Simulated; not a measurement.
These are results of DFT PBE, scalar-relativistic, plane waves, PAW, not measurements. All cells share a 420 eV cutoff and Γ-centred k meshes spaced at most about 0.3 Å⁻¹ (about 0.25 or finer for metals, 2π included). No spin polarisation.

Temperature and zero-point effects are left out.

Question: Which of these relaxed structures of HfTi2S5 is the lowest in energy?
A.

Space group P3m1 (No. 156). a = 3.525 Å, b = 3.525 Å, c = 16.021 Å, α = 90.00°, β = 90.00°, γ = 120.00°
| atom | site | symmetry | x | y | z |
| --- | --- | --- | --- | --- | --- |
| Hf | 1a | 3m. | 0.0000 | 0.0000 | 0.9087 |
| Ti | 1b | 3m. | 0.3333 | 0.6667 | 0.4980 |
| Ti | 1c | 3m. | 0.6667 | 0.3333 | 0.0954 |
| S | 1c | 3m. | 0.6667 | 0.3333 | 0.4124 |
| S | 1a | 3m. | 0.0000 | 0.0000 | 0.5840 |
| S | 1a | 3m. | 0.0000 | 0.0000 | 0.1789 |
| S | 1c | 3m. | 0.6667 | 0.3333 | 0.8161 |
| S | 1b | 3m. | 0.3333 | 0.6667 | 0.0065 |

B.

Space group P-3m1 (No. 164). a = 3.552 Å, b = 3.552 Å, c = 16.248 Å, α = 90.00°, β = 90.00°, γ = 120.00°
```json
{"atom": "Hf", "site": "1b", "symmetry": "-3m.", "x": "0.0000", "y": "0.0000", "z": "0.5000"}
{"atom": "Ti", "site": "2d", "symmetry": "3m.", "x": "0.3333", "y": "0.6667", "z": "0.0885"}
{"atom": "S", "site": "2d", "symmetry": "3m.", "x": "0.3333", "y": "0.6667", "z": "0.4082"}
{"atom": "S", "site": "2d", "symmetry": "3m.", "x": "0.6667", "y": "0.3333", "z": "0.1702"}
{"atom": "S", "site": "1a", "symmetry": "-3m.", "x": "0.0000", "y": "0.0000", "z": "0.0000"}
```

Answer: B. The other, A, lies 64 meV/atom higher. Counting S atoms around Hf and Ti (those within 1.25 times the shortest such distance or 1.15 times the sum of covalent radii): B has Hf 6, Ti 6; A has Hf 6, Ti 6. Both come from invented guesses.

Weakly bound directions are ill-defined at this level, which has no dispersion term (P-3m1, P3m1), and this can change margins and order among such cells. Spin–orbit coupling, which can matter for Hf, is left out. Cells relaxed within their symmetry can be saddle points. Some structure types and database cells were kept out of the candidates from the start, so a known form may be missing.
